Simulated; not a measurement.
One slab under several functionals: rocksalt ZrN (100), 3 layers

All-electron LAPW, scalar-relativistic, no spin–orbit coupling; no spin polarisation. Each functional has its own bulk lattice constant and relaxed 1×1 slab, with 16 to 20 Å of vacuum and a dipole correction.

```csv
functional,area (Å²),γ (J/m²),Φ (eV),Δd12 (%)
LDA,10.23,1.78,2.48,-1.5
PBE,10.56,?,?,-1.2
r²SCAN,10.52,1.56,2.07,-1.3
```

Question: Give the missing entry: row "PBE", column "Φ (eV)".

Answer: 2.22.

Question: Give the missing entry: row "PBE", column "γ (J/m²)".

Answer: 1.38.

Cost: 9 timed runs behind this took 14 s to 3 min of wall time each (median 81 s), on 2 threads of various Arm Neoverse and Intel Xeon processors. Shared hosts; development build.
